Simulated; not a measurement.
input.yaml

```yaml
crystal:
  lattice:
    - [2.4914415084, 0.0, 0.0]
    - [0.0, 2.4914415084, 0.0]
    - [0.0, 0.0, 2.4914415084]
  atoms:
    - { symbol: Ru, position: [0.0, 0.0, 0.0] }
hamiltonian:
  xc: r2scan
  pseudopotentials:
    kind: paw
    paw:
      Ru: "pseudopotentials/Ru.paw"
basis:
  ecutwfc: 500
  fft_grid_basis: typed
kpoints:
  mp_grid: { grid: [21, 21, 21], shift: [0, 0, 0] }
magnetization:
  spin_polarized: false
scf:
  occupations: { method: fermi_dirac, width: 0.1 }
```

Output

```
Engine: dft, x86_64-unknown-linux-gnu
Pseudopotentials: kind: paw
Pseudopotential: Ru, paw, valence charge 16, recommended cutoff 500 eV (meta_gga) 
Functional definition: r2SCAN
  parameter k0 = 0.174
  parameter k1 = 0.065
  parameter a1 = 4.9479
  exchange = r2scan_x(k0 = k0, k1 = k1, a1 = a1)
  correlation = r2scan_c
Crystal: 1 atoms, lattice volume = 15.465 Å³
Basis set: ecut = 500 eV, 389 PW (Γ), exchange–correlation on 80×80×80 points (64 copies of the dense FFT grid, shifted against one another)
Bands: 12, of which v1, the nominal top of the filled ones, is band 8 counted from 1 (7 counted from 0)
Symmetry: 48 space group operations
Space group: Pm-3m (ITA 221), of the structure as read, at distance tolerance 2.5e-5 Å
k-points: 286 of 9261
Non-local potential: Ru, projectors of the file, l = 0: 3, l = 1: 2, l = 2: 2, l = 3: 1
PAW form: soft (Blöchl's): semilocal exchange-correlation on the pseudo side does not see the compensation charge
PAW frozen core: Ru, regenerated for the run's functional (the file was generated under x = pbe(κ = 0.804, μ = 0.2195149727645171), c = pbe(β = 0.06672455060314922))
PAW one-centre angular grid: Ru, 590 points (default); XC on 160 Gauss nodes
Initial density: superposition of atomic densities (neutral atoms: chi_scale 0, normalization atom), corrected by the library's trained network
Initial wavefunctions: pseudopotential atomic-orbital guess
Functional: x = r2scan, c = r2scan; τ floored in thin density (d = 2e-4 eV/Å³)
SCF iter   1: F=—  HF=-5889.548525 eV  |F-HF|=—  |Δ(HF+E_count)|=         —  Δρ=1.26e-2  dr2=6.26e-3  dr2_τ=3.09e-3  ethr=1.77e-3  ⟨swp⟩=5.2  Hψ=20105  notcnv=0
SCF iter   2: F=—  HF=-5889.559884 eV  |F-HF|=—  |Δ(HF+E_count)|=   1.14e-2  Δρ=7.02e-3  dr2=2.86e-3  dr2_τ=1.24e-4  ethr=3.91e-5  ⟨swp⟩=2.0  Hψ=9123  notcnv=0  defer=4
SCF iter   3: F=—  HF=-5889.560692 eV  |F-HF|=—  |Δ(HF+E_count)|=   8.09e-4  Δρ=3.22e-3  dr2=1.49e-3  dr2_τ=1.92e-4  ethr=1.79e-5  ⟨swp⟩=2.0  Hψ=5378  notcnv=0  defer=4
SCF iter   4: F=—  HF=-5889.560246 eV  |F-HF|=—  |Δ(HF+E_count)|=   4.46e-4  Δρ=4.37e-4  dr2=3.04e-5  dr2_τ=4.67e-6  ethr=9.32e-6  ⟨swp⟩=2.5  Hψ=5160  notcnv=0  defer=4
SCF iter   5: F=—  HF=-5889.560255 eV  |F-HF|=—  |Δ(HF+E_count)|=   9.05e-6  Δρ=1.31e-4  dr2=1.34e-6  dr2_τ=1.82e-7  ethr=1.90e-7  ⟨swp⟩=2.0  Hψ=5180  notcnv=0  defer=4
SCF iter   6: F=-5889.560263 eV  HF=-5889.560263 eV  |F-HF|=6.03e-8  |Δ(HF+E_count)|=   7.87e-6  Δρ=1.84e-5  dr2=3.78e-8  dr2_τ=2.82e-8  ethr=6.25e-10  ⟨swp⟩=1.6  Hψ=10435  notcnv=0
SCF 1 converged in 6 iterations: F = -5889.560263 eV  dr2 = 3.78e-8
SCF converged after 6 iterations
Free energy (F): -5889.560263 eV
Harris-Foulkes:  -5889.560263 eV  (|F-HF|=6.03e-8)
Internal energy: -5889.513766 eV  (E = F + TS)
E sigma→0 (E₀):  -5889.537015 eV
Entropy (-TS):   -0.046498 eV (-46.498 meV/atom)
Fermi energy:    20.178536 eV
--- Per-component energies (eV) ---
  E_band       = -117.373251
  E_kinetic    = 516.217216
  E_local      = -1475.073308  (includes V_loc(G=0)·N_el)
  E_nonlocal   = 345.764316
  E_hartree    = 486.581235
  E_xc         = -183.457653
  E_vxc        = -265.681216  (∫ρ·V_xc dr)
  E_paw        = -3480.217762  (= ΣΔE_a)
  E_vpaw       = -230.513357  (= ΣTr[D̂ρ^β])
  E_aug_tail   = 0.000098  (compensation charges beyond the density's cutoff)
  E_vtau       = 18.745777  (kinetic-family band-sum trace: ∫τ·v_τ [+ j·A + Jᵃ·Aᵃ] dr)
  E_ewald      = -2099.016952
  E_core_change = -0.310956  (= ΣΔE_core)
  E_smearing   = -0.046498  (= −TS)
  E_closure    = 0.000000  (closes the sum)
  Σ components = -5889.560263   (vs F -5889.560263, Δ=0.00e0)
```

Command:

```sh
dft run input.yaml --threads 1 --pin off --max-ram 3584MiB --backend cpu --events-out ev --progress --plain --runs-dir out
```

On 1 thread of Intel(R) Xeon(R) Platinum 8259CL CPU @ 2.50GHz (Skylake/Cascade Lake) (shared host) this took about 9.5 s of wall time and 9.4 s of CPU time.
